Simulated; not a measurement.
# GdB2 (AlB2 type): zero-pressure volume and bulk modulus with PBE + D3(BJ)

An exercise on one series of results from a longer session: the logs are not shown, and one member is left open.

Method: DFT PBE + D3(BJ) with U = 6 eV on Gd 4f, scalar-relativistic, plane waves, PAW.

2 further runs of the same task are left out: 2 set aside as unsound or not needed.

## The structure to begin with

The structure is hexagonal, space group P6/mmm (No. 191). The conventional cell has a = 3.306 Å, b = 3.306 Å, c = 3.957 Å, α = 90.00°, β = 90.00°, γ = 120.00°. Gd (site symmetry 6/mmm) has 12 B at 2.75 Å as nearest neighbours. B (site symmetry -6m2) has 3 B at 1.91 Å and 6 Gd at 2.75 Å as nearest neighbours.

As a file:

```cif
data_structure
_symmetry_space_group_name_H-M 'P6/mmm'
_symmetry_Int_Tables_number 191
_cell_length_a 3.3061
_cell_length_b 3.3061
_cell_length_c 3.9572
_cell_angle_alpha 90.000
_cell_angle_beta 90.000
_cell_angle_gamma 120.000
_cell_volume 37.46
loop_
_atom_site_label
_atom_site_type_symbol
_atom_site_symmetry_multiplicity
_atom_site_Wyckoff_symbol
_atom_site_fract_x
_atom_site_fract_y
_atom_site_fract_z
_atom_site_occupancy
Gd1 Gd 1 a 0.00000 0.00000 0.00000 1
B1 B 2 d 0.33333 0.66667 0.50000 1
```

An earlier run at PBE+U (U_eff = 6 eV on Gd 4f) left this cell at 12.486 Å³/atom and 0.14 GPa (8×8×6 mesh), a metal on this mesh, moments in the atoms' spheres Gd 7.05 μB.

The first run:

File input.yaml:

```yaml
crystal:
  lattice:
    - [3.3061152013, 0.0, 0.0]
    - [-1.6530576006, 2.8631797522, 0.0]
    - [0.0, 0.0, 3.9571721614]
  atoms:
    - { symbol: Gd, position: [0.0, 0.0, 0.0], spin: 7.75 }
    - { symbol: B, position: [0.3333333333, 0.6666666667, 0.5] }
    - { symbol: B, position: [0.6666666667, 0.3333333333, 0.5] }
basis:
  ecutwfc: 420
  ecutrho_ratio: 4
kpoints:
  mp_grid: { grid: [8, 8, 6] }
hamiltonian:
  xc: pbe
  dispersion: d3bj
  hubbard: { sites: [{ species: Gd, l: f, u_eff: 6.0 }] }
scf:
  occupations: { method: gaussian, width: 0.05 }
  lower_state_search: "off"
output:
  forces: true
  stress: true
  eigenvalues: true
  populations: true
magnetization:
  spin_polarized: true
relax:
  f_tol: 0.02
  max_steps: 40
  cell: { stress_tol: 0.2, fix: [volume] }
checkpoint:
  read: start.run
  write: ck
  compress: false
  write_wavefunctions: false
  write_every: 100000
```

start.run holds the state of a PBE+U run on this cell.

Command:

```
dft run input.yaml --threads 4 --pin off --max-ram 6144MiB --backend cpu --events-out ev --progress --plain --runs-dir out
```

Steps of the session up to this table: At the given cell; Stepping to 12.107 Å³/atom; Stepping to 12.119 Å³/atom; Volume × 0.98 of the new zero; Volume × 1.02 of the new zero; Volume × 0.96 of the new zero; Volume × 1.04 of the new zero.

One table of the session follows, with a row left open; its other results are not shown here.

It belongs to the step «Energy and pressure against volume». 

| volume (Å³/atom) | energy (meV/atom) | pressure (GPa) |
| --- | --- | --- |
| 11.635 | 10.45 | 7.15 |
| 11.877 | 2.56 | 3.39 |
| 12.119 | 0.00 | 0.00 |
| 12.362 | ? | ? |
| 12.604 | 9.19 | -5.86 |

**Question.** Estimate the row for volume (Å³/atom) = 12.362.

Worked estimate for «energy (meV/atom)». A straight line through the neighbours (12.119, 0.00) and (12.604, 9.19) gives 0.00 + (9.19 − 0.00) × (12.362 − 12.119) / (12.604 − 12.119) = 4.60; a parabola fitted to 3 rows on both sides gives 2.22.

The run gave: energy (meV/atom): 2.40; pressure (GPa): -3.10. In «energy (meV/atom)» the line misses by +2.20 and the parabola by -0.18.

To keep in mind: Warnings in the runs' records: filled band counts differ across k points.

Timing: 8 of the runs behind this (inputs of 3 atoms) took 3.7 to 5.6 s of wall time each (median 3.8 s), on 4 threads of Arm Neoverse V1. Of these: PBE+U fixed-volume relaxation, 5.6 s. The hosts were shared, so the times are rough. The program was a development build.
